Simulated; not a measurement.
A crystal relaxed with r2SCAN has space group P-43m (No. 215) and a = 5.958 Å.

| atom | site | x | y | z |
| --- | --- | --- | --- | --- |
| B | 1a | 0.0000 | 0.0000 | 0.0000 |
| Sb | 4e | 0.2296 | 0.2296 | 0.2296 |
| Xx | 3c | 0.5000 | 0.5000 | 0.0000 |

With r2SCAN the valence top lies at Γ and the conduction bottom at R, 0.21 eV higher; the smallest vertical gap, at Γ, is 0.76 eV. With HSE06 the valence top lies at Γ and the conduction bottom at R, 0.58 eV higher; the smallest vertical gap, at Γ, is 1.12 eV. Meshes: r2SCAN 4×4×4, HSE06 4×4×4.

**Question.** Which element is Xx?
A. Al
B. Ga
C. Tl
D. In

**Answer.** A. Xx is Al: Al₃BSb₄, ordered on the zincblende lattice (P-43m) with 8 atoms a cell. B has 4 Sb at 2.37 Å; Sb has 1 B at 2.37 Å and 3 Al at 2.66 Å; Al has 4 Sb at 2.66 Å.

Simulation only: spin-unpolarised, and no claim that this is the phase found in nature.

No spin-orbit coupling is included; it can move band edges with weight on the heavy atoms by tenths of an eV.

The meshes of the hybrids are coarse, so their gaps aren't converged to the digits shown.

Cost: 5 timed runs behind this (inputs of 8 atoms) took 1.9 to 50 s of wall time each (median 3.1 s), on 4 threads of AMD EPYC 9R45 (Zen 5). Of these: r2SCAN single point, 1.9 s; HSE06 single point, 50 s. The times give a sense of scale, and aren't a controlled comparison. The hosts were shared, so the times are rough. The program was a development build.
